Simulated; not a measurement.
This run works on a generated trial structure, not on a known crystal.

Input and command of a plane-wave DFT calculation:

```yaml
crystal:
  lattice:
    - [6.1974002008, 0.0, 0.0]
    - [0.0, 6.1974002008, 0.0]
    - [0.0, 0.0, 12.3527450295]
  atoms:
    - { symbol: Ba, position: [0.0, 0.0, 0.0] }
    - { symbol: Ba, position: [0.0, 0.0, 0.5] }
    - { symbol: Br, position: [0.5, 0.0, 0.0] }
    - { symbol: Br, position: [0.0, 0.5, 0.5] }
    - { symbol: Br, position: [0.0, 0.0, 0.25] }
    - { symbol: Br, position: [0.0, 0.0, 0.75] }
basis:
  ecutwfc: 420
kpoints:
  mp_grid: { grid: [4, 4, 2] }
hamiltonian:
  xc: pbe
scf:
  occupations: { method: gaussian, width: 0.02 }
output:
  forces: true
  stress: true
  eigenvalues: true
  write_density: true
  write_potential: true
  elf: true
  volumetric_format: npy
relax:
  adjacent_minimum: "off"
  f_tol: 0.01
  max_steps: 80
  cell: { stress_tol: 0.05 }
```

```bash
dft run input.yaml --threads 1 --pin off --max-ram 2560MiB --backend cpu --events-out ev --progress --plain --runs-dir out
```

Processor: Intel(R) Xeon(R) Processor @ 2.70GHz, 1 thread, on a host shared with other jobs.

Task: Estimate time, memory and problem size.

Result: About 64 s, peak memory 0.66 GiB. It solves 30 bands at 12 k points (after reduction by symmetry) with about 9445 plane waves (on the last cell), in 21 SCF iterations over 4 ionic steps.
